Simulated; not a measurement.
# What strain does to MgSe (rocksalt)

MgSe (rocksalt), relaxed with r2SCAN. Space group Fm-3m (No. 225), cubic; conventional cell a = 5.473 Å, 20.49 Å³ an atom. Mg has 6 Se at 2.74 Å; Se has 6 Mg at 2.74 Å.

The axes x, y and z are those of this cell:
```
CELL_PARAMETERS angstrom
0.00000 2.73627 2.73627
2.73627 0.00000 2.73627
2.73627 2.73627 0.00000
ATOMIC_POSITIONS crystal
Mg 0.00000 0.00000 0.00000
Se 0.50000 0.50000 0.50000
```

Unstrained: With PBE the valence top lies at Γ and the conduction bottom at X, 1.805 eV higher; the smallest vertical gap, at Γ, is 2.529 eV. With r2SCAN the valence top lies at Γ and the conduction bottom at X, 2.477 eV higher; the smallest vertical gap, at Γ, is 3.438 eV. The HSE06 gap is indirect, 2.656 eV (Γ to X), below the direct gap of 3.525 eV at Γ. Meshes: PBE 8×8×8, r2SCAN 8×8×8, HSE06 6×6×6. Strains are changes of length per length, and xy shears are angles. After each strain the atoms were relaxed again with r2SCAN within the symmetry that the strain leaves, so tilts or polar shifts that break it weren't tested; points keep the names that they have in the unstrained zone. (Simulation; spin polarisation is off.)

Changes of the least gap in eV (an overlap counts as a negative gap):
```tsv
strain	volume change (%)	space group	PBE	r2SCAN	HSE06	G0W0@PBE (mesh)	energy rise, r2SCAN (meV/atom)
uniaxial -4.0 % along z	-4.0	I4/mmm	-0.114	-0.119	-0.121	-0.10	14.9
isotropic -2.0 % on every length	-5.9	Fm-3m	+0.101	+0.105	+0.116	+0.14	16.1
uniaxial +0.5 % along [111]	+0.5	R-3m	-0.024	-0.025	-0.027	-0.03	0.2
xy shear, engineering strain (angle) +4.0 %	0.0	Immm	-0.238	-0.252	-0.251	-0.25	5.0
uniaxial -1.5 % along x	-1.5	I4/mmm	-0.045	-0.047	-0.048	-0.04	1.9
```
Unstrained, G0W0@PBE with 170 empty bands, a screening cutoff of 150 eV and a 4×4×4 mesh gives 2.92 eV on its mesh; the band count follows the volume. G0W0 values are finite-basis, finite-mesh values.

Uniaxial -4.0 % along z, other directions held. HSE06: the gap goes from 2.656 to 2.535 eV (-0.121 eV); with r2SCAN the top three valence levels at Γ, degenerate before, become 2+1 from the top over 217 meV. Stress change with r2SCAN, compression positive: xx +1.62, yy +1.62, zz +6.34 GPa.

Isotropic -2.0 % on every length. HSE06: the gap goes from 2.656 to 2.772 eV (+0.116 eV). Stress change with r2SCAN, compression positive: xx +4.54, yy +4.54, zz +4.54 GPa. For HSE06, dE_g/d ln V = -1.9 eV over this step.

Uniaxial +0.5 % along [111], other directions held. HSE06: the gap goes from 2.656 to 2.629 eV (-0.027 eV); with r2SCAN the top three valence levels at Γ, degenerate before, become 2+1 from the top over 49 meV. Stress change with r2SCAN, compression positive: xx -0.33, yy -0.33, zz -0.33, xy -0.16, xz -0.16, yz -0.16 GPa.

Xy shear, engineering strain (angle) +4.0 %. HSE06: the gap goes from 2.656 to 2.405 eV (-0.251 eV); with r2SCAN the top three valence levels at Γ, degenerate before, become 1+1+1 from the top over 394 meV. Stress change with r2SCAN, compression positive: xx +0.07, yy +0.07, zz -0.05, xy -1.95 GPa.

Uniaxial -1.5 % along x, other directions held. HSE06: the gap goes from 2.656 to 2.608 eV (-0.048 eV); with r2SCAN the top three valence levels at Γ, degenerate before, become 2+1 from the top over 77 meV. Stress change with r2SCAN, compression positive: xx +2.04, yy +0.57, zz +0.57 GPa.

The runs are scalar-relativistic, without spin-orbit coupling.

The meshes of the hybrids are coarse, so their gaps aren't converged to the digits shown.

The splittings at Γ are without spin-orbit coupling, which regroups them where it is of like size or larger.

Time and hardware: 24 timed runs behind this (inputs of 2 atoms) took 1.4 to 82 s of wall time each (median 10 s), on 2 threads (processor not recorded). For example: PBE single point (6 runs), 1.4 to 2.9 s each; r2SCAN single point (6 runs), 3 to 4.7 s each; HSE06 single point (6 runs), 58 to 82 s each. The times give a sense of scale, and aren't a controlled comparison. The program was a development build.
